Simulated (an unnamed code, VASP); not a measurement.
**One calculation of SnGe2, two programs**

The input INCAR:

```
  PREC = Accurate
  ENCUT = 600
  EDIFF = 1E-6
  ISMEAR = 0
  SIGMA = 0.1
  LREAL = False
  LASPH = True
  NELM = 100
  ALGO = Normal
  ISIF = 3
  LWAVE = False
  LCHARG = False
  GGA = CA
  IBRION = 2
  NSW = 100
  EDIFFG = -0.05
```

The input KPOINTS:

```
regular mesh
0
Gamma
  6 6 6
```

The input POSCAR:

```
SnGe2
1.0
    0.0000000000      3.0906417255      3.0906417255
    3.0906417255      0.0000000000      3.0906417255
    3.0906417255      3.0906417255      0.0000000000
Sn Ge
1 2
Direct
    0.0000000000      0.0000000000      0.0000000000
    0.7500000000      0.7500000000      0.7500000000
    0.2500000000      0.2500000000      0.2500000000
```

Input for the unnamed code:

```yaml
crystal:
  lattice:
    - [0.0, 3.0906417255, 3.0906417255]
    - [3.0906417255, 0.0, 3.0906417255]
    - [3.0906417255, 3.0906417255, 0.0]
  atoms:
    - { symbol: Sn, position: [0.0, 0.0, 0.0] }
    - { symbol: Ge, position: [0.75, 0.75, 0.75] }
    - { symbol: Ge, position: [0.25, 0.25, 0.25] }
basis:
  ecutwfc: 420
kpoints:
  mp_grid: { grid: [6, 6, 6] }
hamiltonian:
  xc: lda
scf:
  occupations: { method: gaussian, width: 0.1 }
output:
  forces: true
  stress: true
  eigenvalues: true
relax:
  adjacent_minimum: "off"
  f_tol: 0.05
  max_steps: 80
  cell: { stress_tol: 0.5 }
```

The cell comes from a database or a generator and needn't be the stable form of this composition.

Alike in both runs: task relaxation of cell and atoms; functional LDA; k mesh 6 × 6 × 6; occupations gaussian, width 0.1 eV; no spin polarisation.

|  | VASP | unnamed code |
| --- | --- | --- |
| version | VASP 6.6.1 | unnamed code |
| potentials or method | VASP PAW LDA potentials, release 64 (Sn_d, Ge_d) | scalar-relativistic, plane waves, PAW |
| plane-wave cutoff (eV) | 600 | 420 |
| valence electrons in the cell | 42 | 42 |

The unnamed code gave:

```
gap on the k mesh at the Fermi level, each at its own relaxed structure (eV) : none
relaxed volume (Å³/atom)                                                     : 24.13
relaxed cell length with the largest relative difference (Å)                 : 4.678
energy change over the relaxation (meV/atom)                                 : -223
```

Problem. Which values does VASP return?

Solution. gap on the k mesh at the Fermi level, each at its own relaxed structure (eV): none; relaxed volume (Å³/atom): 24.20; relaxed cell length with the largest relative difference (Å): 4.683; energy change over the relaxation (meV/atom): -227.

A gap of «none» marks a metal or a gap that the smearing closes.

Caveats: the volume moved by over 15 %.
